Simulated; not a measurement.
Ga2AsP as one 4-atom ordering (R3m) on the zincblende lattice at its r2SCAN geometry. The base run uses PBE on a modest mesh; each further run changes one setting, sensibly or not. Doubtful ones may also carry a cap on iterations. All numbers are computed, and spin polarisation is off unless an edit sets a moment.

Base input:
```yaml
crystal:
  lattice:
    - [1.9649260703, 1.1344505956, 6.4199613415]
    - [-1.9649260703, 1.1344505956, 6.4199613415]
    - [0.0, -2.2689011913, 6.4199613415]
  atoms:
    - { symbol: P, position: [-5.05146e-05, -5.05146e-05, -5.05146e-05] }
    - { symbol: As, position: [0.5001237222, 0.5001237222, 0.5001237222] }
    - { symbol: Ga, position: [0.6273892173, 0.6273892173, 0.6273892173] }
    - { symbol: Ga, position: [0.1225375751, 0.1225375751, 0.1225375751] }
kpoints:
  mp_grid: { grid: [6, 6, 6] }
hamiltonian:
  xc: pbe
scf:
  occupations: { method: fixed }
  n_extra_bands: 5
output:
  forces: true
  stress: true
  eigenvalues: true
```

Base results:
```
Basis set: ecut = 420 eV, 1701 PW (Γ), FFT grids on a1−a3, a2−a3, a3
Symmetry: 6 space group operations
Space group: R3m (ITA 160)
k-points: 32 of 216 (time reversal used)
SCF converged after 7 iterations
Free energy (F): -13179.332142 eV
Fermi energy:    7.722893 eV
--- Forces (eV/Å), atoms counted from 1 ---
  atom   1  P       0.00000      0.00000    -0.01949
  atom   2  As      0.00000      0.00000      0.02247
  atom   3  Ga      0.00000      0.00000      0.04271
  atom   4  Ga      0.00000      0.00000    -0.04570
--- Stress (GPa, compression-positive) ---
        2.683869       0.000000       0.000000
        0.000000       2.683869       0.000000
        0.000000       0.000000       2.552774
  P = ⅓ Tr σ = 2.6402 GPa (26.402 kbar)
--- Band table (eV; the first three rows and the last of 32) ---
  k-point 0: bands = […, 1.0096, 6.4267, 6.4267, 7.6116, 7.7229, 7.7229, 8.7173, 8.9842, 11.3925, 11.3925, …]
  k-point 1: bands = […, 1.1850, 4.7941, 5.4995, 6.0867, 7.0724, 7.0800, 10.0108, 10.3287, 11.1561, 12.1386, …]
  k-point 2: bands = […, 1.2439, 3.0328, 3.6636, 5.5757, 5.8031, 6.1954, 9.8937, 10.4022, 11.6312, 13.2959, …]
  k-point 31: bands = […, 3.4888, 3.7695, 6.6635, 6.6635, 7.2729, 7.2729, 9.1912, 9.6568, 12.0582, 12.0582, …]
```
The gap over this mesh is 0.994 eV.

Run as `dft run input.yaml --threads 4 --pin off --max-ram 3686MiB --backend cpu --events-out ev --progress --plain --runs-dir out`. Wall time 3.7 s on 4 threads of Arm Neoverse N1, on a shared host; peak host memory 0.39 GiB.

Task: What happens with this change?
```yaml
scf:
  occupations: { method: fermi_dirac, width: 0.001 }
```

Result: Energy, stress and gap stay within 1 meV an atom, 0.1 GPa and 0.005 eV of the base. The width is small against the gap, so it doesn't matter.

Task: Predict the outcome of this edit.
```yaml
hamiltonian:
  pseudopotentials: { kind: nc }
```

Result: Another set of potentials replaces the default one; the cutoff becomes 1143 eV and the cell holds 46 electrons (base 46). The mean stress moves by +0.08 GPa and the gap on the mesh by -0.007 eV (to 0.987). Totals and absolute levels hang on the potentials; gap and stress can be compared.
Lines that differ from the base's log, and the results:
```
Basis set: ecut = 1142.878222 eV, 7493 PW (Γ), FFT grids on a1−a3, a2−a3, a3
SCF converged after 8 iterations
Free energy (F): -7237.996933 eV
Fermi energy:    8.295804 eV
--- Forces (eV/Å), atoms counted from 1 ---
  atom   1  P       0.00000      0.00000    -0.02126
  atom   2  As      0.00000      0.00000      0.02483
  atom   3  Ga      0.00000      0.00000      0.04401
  atom   4  Ga      0.00000      0.00000    -0.04756
--- Stress (GPa, compression-positive) ---
        2.769074       0.000000       0.000000
        0.000000       2.769074       0.000000
        0.000000       0.000000       2.632799
  P = ⅓ Tr σ = 2.7236 GPa (27.236 kbar)
```

Task: What happens with this change?
```yaml
kpoints:
  mp_grid: { grid: [6, 6, 6], shift: [0, 0, 0.5] }
```

Result: The free energy moves by -6.8 meV an atom, the mean stress by 0.00 GPa and the gap on the mesh by +0.456 eV (to 1.450). The mesh breaks the crystal's symmetry, so the stress, and any force that symmetry no longer fixes, lose it too. The gap changes mostly because other points are sampled; a mesh that misses a band edge overestimates it.
```
Warning: crystal.symmetry: narrowed to the stabiliser of the k-point mesh — unitary ops 6 → 2 […]
Symmetry: 2 space group operations
k-points: 63 of 216 (time reversal used)
SCF converged after 7 iterations
Free energy (F): -13179.359267 eV
Fermi energy:    7.624992 eV
--- Forces (eV/Å), atoms counted from 1 ---
  atom   1  P       0.00000      0.00118    -0.01722
  atom   2  As      0.00000      0.00253      0.02515
  atom   3  Ga      0.00000    -0.00139      0.04374
  atom   4  Ga      0.00000    -0.00232    -0.05168
--- Stress (GPa, compression-positive) ---
        2.749195       0.000000       0.000000
        0.000000       2.487044       0.039992
        0.000000       0.039992       2.696612
  P = ⅓ Tr σ = 2.6443 GPa (26.443 kbar)
--- Band table (eV; the first three rows and the last of 63) ---
  k-point 0: bands = […, 1.0566, 5.8236, 6.3237, 6.7986, 7.4654, 7.5194, 9.3473, 9.6317, 11.2926, 11.6634, …]
  k-point 1: bands = […, 1.2912, 3.9024, 4.2631, 5.8051, 6.4854, 6.5931, 10.0627, 10.4908, 11.2812, 12.9501, …]
  k-point 2: bands = […, 1.1686, 2.1069, 3.8612, 5.0822, 5.4256, 5.9244, 9.7745, 10.2645, 11.9933, 12.9816, …]
  k-point 62: bands = […, 3.3351, 3.8502, 6.1293, 6.4363, 6.7363, 7.2829, 9.6775, 10.2285, 11.7519, 12.0696, …]
```

Task: These lines are set or replaced. What follows?
```yaml
accuracy: high
```

Result: Energy, stress and gap stay within 1 meV an atom, 0.1 GPa and 0.005 eV of the base. The result hardly depends on this setting here.

Task: These lines are set or replaced. What follows?
```yaml
scf:
  convergence: { dr2_threshold: 1.0e-12 }
  max_iter: 86
```

Result: It converges in 12 iterations against the base's 7. The tighter threshold changes nothing that matters: the base was converged.

Task: The input is altered as follows. How does the run end?
```yaml
kpoints:
  mp_grid: { grid: [4, 4, 4] }
```

Result: The free energy moves by +36 meV an atom, the mean stress by +0.16 GPa and the gap on the mesh by -0.007 eV (to 0.988). The mesh is too coarse.
```
k-points: 13 of 64 (time reversal used)
SCF converged after 7 iterations
Free energy (F): -13179.190050 eV
Fermi energy:    7.743680 eV
--- Forces (eV/Å), atoms counted from 1 ---
  atom   1  P       0.00000      0.00000    -0.00764
  atom   2  As      0.00000      0.00000      0.03307
  atom   3  Ga      0.00000      0.00000      0.02571
  atom   4  Ga      0.00000      0.00000    -0.05117
--- Stress (GPa, compression-positive) ---
        3.169422       0.000000       0.000000
        0.000000       3.169422       0.000000
        0.000000       0.000000       2.058393
  P = ⅓ Tr σ = 2.7991 GPa (27.991 kbar)
--- Band table (eV; the first three rows and the last of 13) ---
  k-point 0: bands = […, 1.0220, 6.4447, 6.4447, 7.6311, 7.7437, 7.7437, 8.7313, 8.9940, 11.3998, 11.3998, …]
  k-point 1: bands = […, 1.3058, 3.9186, 4.2829, 5.8254, 6.5069, 6.6156, 10.0747, 10.5077, 11.2961, 12.9666, …]
  k-point 2: bands = […, 1.3768, 1.5342, 4.3532, 4.4862, 5.3961, 5.8522, 9.7538, 10.2099, 12.4175, 12.4840, …]
  k-point 12: bands = […, 3.5039, 3.7853, 6.6820, 6.6820, 7.2920, 7.2920, 9.1979, 9.6654, 12.0669, 12.0669, …]
```

The runs are scalar-relativistic, without spin-orbit coupling.
